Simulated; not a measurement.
## Forms of Sb3Pb: one energy to predict

Computed with DFT PBE, scalar-relativistic, plane waves, PAW. Settings: cutoff 420 eV, Γ-centred meshes spaced at most about 0.3 Å⁻¹, and about 0.25 Å⁻¹ or finer for metals (2π included), Gaussian smearing. No spin polarisation.

All energies are static (0 K, no zero-point motion). Rows are sorted by volume; energies count from the lowest form computed. Coordination counts Sb atoms around Pb (those within 1.25 times the shortest such distance or 1.15 times the sum of covalent radii; a plus sign parts nearer from farther groups; the shortest distance is added where it is long for a bond). The table shows 5 of 6 forms computed.

| row | form | source | atoms | coordination | V (Å³/atom) | gap on mesh (eV) | ΔE (meV/atom) |
| --- | --- | --- | --- | --- | --- | --- | --- |
| 1 | BiF3 (D0_3) type, Fm-3m | invented | 4 | Pb 8+6 | 28.5 | 0 | 128 |
| 2 | Cu3Au (L1_2) type, Pm-3m | invented | 4 | Pb 12 from 3.4 Å | 29.0 | 0 | 148 |
| 3 | TiAl3 (D0_22) type, I4/mmm | invented | 4 | Pb 4+8 | 29.2 | 0 | ? |
| 4 | A15 type, Pm-3n | invented | 8 | Pb 12 from 3.4 Å | 29.4 | 0 | 209 |
| 5 | Im-3m | invented | 4 | Pb 6 | 31.2 | 0 | 0 |

The cell of row 3:

```yaml
crystal:
  lattice:
    - [-2.29606, 2.29606, 5.53915]
    - [2.29606, -2.29606, 5.53915]
    - [2.29606, 2.29606, -5.53915]
  atoms:
    - { symbol: Sb, position: [0.50000, 0.50000, 0.00000] }
    - { symbol: Sb, position: [0.25000, 0.75000, 0.50000] }
    - { symbol: Sb, position: [0.75000, 0.25000, 0.50000] }
    - { symbol: Pb, position: [0.00000, 0.00000, 0.00000] }
```

Question: Estimate the missing energy, and say where the row ranks.

Answer: 148 meV/atom, which puts it level, within the accuracy, with row 2 and below row 4. Counting Sb atoms around Pb, row 3 has Pb 4+8 and the lowest form (row 5) has Pb 6.

An observed structure of this formula, if there is one, may be missing.

For metals, differences of a few meV/atom aren't resolved. Spin–orbit coupling, which can matter for Pb and Sb, is left out. Cells relaxed within their symmetry can be saddle points. Some types were kept out of the candidates beforehand, so the set may lack a known form.
